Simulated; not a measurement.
An input:

```yaml
crystal:
  lattice:
    - [3.4793004727, 0.0, 0.0]
    - [-1.7396502364, 3.0131625968, 0.0]
    - [0.0, 0.0, 11.1124532469]
  atoms:
    - { symbol: Lu, position: [0.0, 0.0, 0.0] }
    - { symbol: Lu, position: [0.0, 1.0, 0.5] }
    - { symbol: Lu, position: [0.3333333333, 0.6666666667, 0.25] }
    - { symbol: Lu, position: [0.6666666667, 0.3333333333, 0.75] }
hamiltonian:
  xc: r2scan
  pseudopotentials:
    kind: paw
    paw:
      Lu: "pseudopotentials/Lu.paw"
basis:
  ecutwfc: 500
  fft_grid_basis: typed
kpoints:
  mp_grid: { grid: [14, 14, 4], shift: [0, 0, 0] }
magnetization:
  spin_polarized: false
scf:
  occupations: { method: fermi_dirac, width: 0.1 }
```

Terminal output

```
Engine: dft, x86_64-unknown-linux-gnu
Pseudopotentials: kind: paw
Pseudopotential: Lu, paw, valence charge 25, recommended cutoff 500 eV (meta_gga) 
Functional definition: r2SCAN
  parameter k0 = 0.174
  parameter k1 = 0.065
  parameter a1 = 4.9479
  exchange = r2scan_x(k0 = k0, k1 = k1, a1 = a1)
  correlation = r2scan_c
Crystal: 4 atoms, lattice volume = 116.500 Å³
Basis set: ecut = 500 eV, 2957 PW (Γ), exchange–correlation on 108×108×360 points (64 copies of the dense FFT grid, shifted against one another)
Bands: 60, of which v1, the nominal top of the filled ones, is band 50 counted from 1 (49 counted from 0)
Symmetry: 24 space group operations
Space group: P63/mmc (ITA 194), of the structure as read, at distance tolerance 4.9e-5 Å
k-points: 72 of 784
Non-local potential: Lu, projectors of the file, l = 0: 3, l = 1: 2, l = 2: 2, l = 3: 3
PAW form: soft (Blöchl's): semilocal exchange-correlation on the pseudo side does not see the compensation charge
PAW frozen core: Lu, regenerated for the run's functional (the file was generated under x = pbe(κ = 0.804, μ = 0.2195149727645171), c = pbe(β = 0.06672455060314922))
PAW one-centre angular grid: Lu, 974 points (default); XC on 160 Gauss nodes
Initial density: superposition of atomic densities (neutral atoms: chi_scale 0, normalization atom), corrected by the library's trained network
Initial wavefunctions: pseudopotential atomic-orbital guess
Functional: x = r2scan, c = r2scan; τ floored in thin density (d = 2e-4 eV/Å³)
SCF iter   1: F=—  HF=-58974.810631 eV  |F-HF|=—  |Δ(HF+E_count)|=         —  Δρ=9.17e-3  dr2=6.22e-2  dr2_τ=4.13e-2  ethr=1.77e-3  ⟨swp⟩=5.8  Hψ=15065  notcnv=0
SCF iter   2: F=—  HF=-58974.797075 eV  |F-HF|=—  |Δ(HF+E_count)|=   1.36e-2  Δρ=6.24e-3  dr2=1.93e-2  dr2_τ=8.48e-3  ethr=6.22e-5  ⟨swp⟩=3.3  Hψ=13624  notcnv=0
SCF iter   3: F=—  HF=-58974.777155 eV  |F-HF|=—  |Δ(HF+E_count)|=   1.99e-2  Δρ=3.45e-3  dr2=6.09e-3  dr2_τ=5.14e-4  ethr=1.93e-5  ⟨swp⟩=2.0  Hψ=8683  notcnv=0
SCF iter   4: F=—  HF=-58974.781162 eV  |F-HF|=—  |Δ(HF+E_count)|=   4.01e-3  Δρ=8.03e-4  dr2=6.90e-4  dr2_τ=2.38e-5  ethr=6.09e-6  ⟨swp⟩=2.0  Hψ=7957  notcnv=0
SCF iter   5: F=—  HF=-58974.780921 eV  |F-HF|=—  |Δ(HF+E_count)|=   2.41e-4  Δρ=2.60e-4  dr2=1.10e-4  dr2_τ=2.09e-6  ethr=6.90e-7  ⟨swp⟩=2.0  Hψ=7947  notcnv=0
SCF iter   6: F=—  HF=-58974.780983 eV  |F-HF|=—  |Δ(HF+E_count)|=   6.21e-5  Δρ=1.94e-4  dr2=3.47e-5  dr2_τ=4.39e-6  ethr=1.10e-7  ⟨swp⟩=2.0  Hψ=7991  notcnv=0
SCF iter   7: F=—  HF=-58974.780925 eV  |F-HF|=—  |Δ(HF+E_count)|=   5.87e-5  Δρ=5.88e-5  dr2=1.43e-6  dr2_τ=3.03e-7  ethr=3.47e-8  ⟨swp⟩=2.0  Hψ=7919  notcnv=0
SCF iter   8: F=—  HF=-58974.780921 eV  |F-HF|=—  |Δ(HF+E_count)|=   3.63e-6  Δρ=1.48e-5  dr2=3.40e-7  dr2_τ=1.37e-8  ethr=1.43e-9  ⟨swp⟩=3.3  Hψ=10247  notcnv=0
SCF iter   9: F=—  HF=-58974.780921 eV  |F-HF|=—  |Δ(HF+E_count)|=   3.67e-7  Δρ=6.92e-6  dr2=8.27e-8  dr2_τ=2.35e-9  ethr=1.00e-10  ⟨swp⟩=4.0  Hψ=14935  notcnv=0
SCF iter  10: F=-58974.780921 eV  HF=-58974.780921 eV  |F-HF|=1.67e-9  |Δ(HF+E_count)|=   4.85e-9  Δρ=1.67e-6  dr2=5.28e-9  dr2_τ=1.34e-10  ethr=8.27e-11  ⟨swp⟩=3.8  Hψ=11937  notcnv=0
SCF 1 converged in 10 iterations: F = -58974.780921 eV  dr2 = 5.28e-9
SCF converged after 10 iterations
Free energy (F): -58974.780921 eV
Harris-Foulkes:  -58974.780921 eV  (|F-HF|=1.67e-9)
Internal energy: -58974.580610 eV  (E = F + TS)
E sigma→0 (E₀):  -58974.680765 eV
Entropy (-TS):   -0.200310 eV (-50.078 meV/atom)
Fermi energy:    13.663140 eV
--- Per-component energies (eV) ---
  E_band       = -62.979591
  E_kinetic    = 1673.483898
  E_local      = -26927.077329  (includes V_loc(G=0)·N_el)
  E_nonlocal   = 2281.243293
  E_hartree    = 11280.556418
  E_xc         = -854.688451
  E_vxc        = -1164.160094  (∫ρ·V_xc dr)
  E_paw        = -29535.224737  (= ΣΔE_a)
  E_vpaw       = 1448.711643  (= ΣTr[D̂ρ^β])
  E_aug_tail   = 0.000051  (compensation charges beyond the density's cutoff)
  E_vtau       = 63.711384  (kinetic-family band-sum trace: ∫τ·v_τ [+ j·A + Jᵃ·Aᵃ] dr)
  E_ewald      = -16895.583844
  E_core_change = 2.710092  (= ΣΔE_core)
  E_smearing   = -0.200310  (= −TS)
  E_closure    = 0.000000  (closes the sum)
  Σ components = -58974.780921   (vs F -58974.780921, Δ=0.00e0)
```

Command:

```sh
dft run input.yaml --threads 1 --pin off --max-ram 3584MiB --backend cpu --events-out ev --progress --plain --runs-dir out
```

On 1 thread of Intel(R) Xeon(R) Platinum 8259CL CPU @ 2.50GHz (Skylake/Cascade Lake) (shared host) this took about 98 s of wall time and 96 s of CPU time.
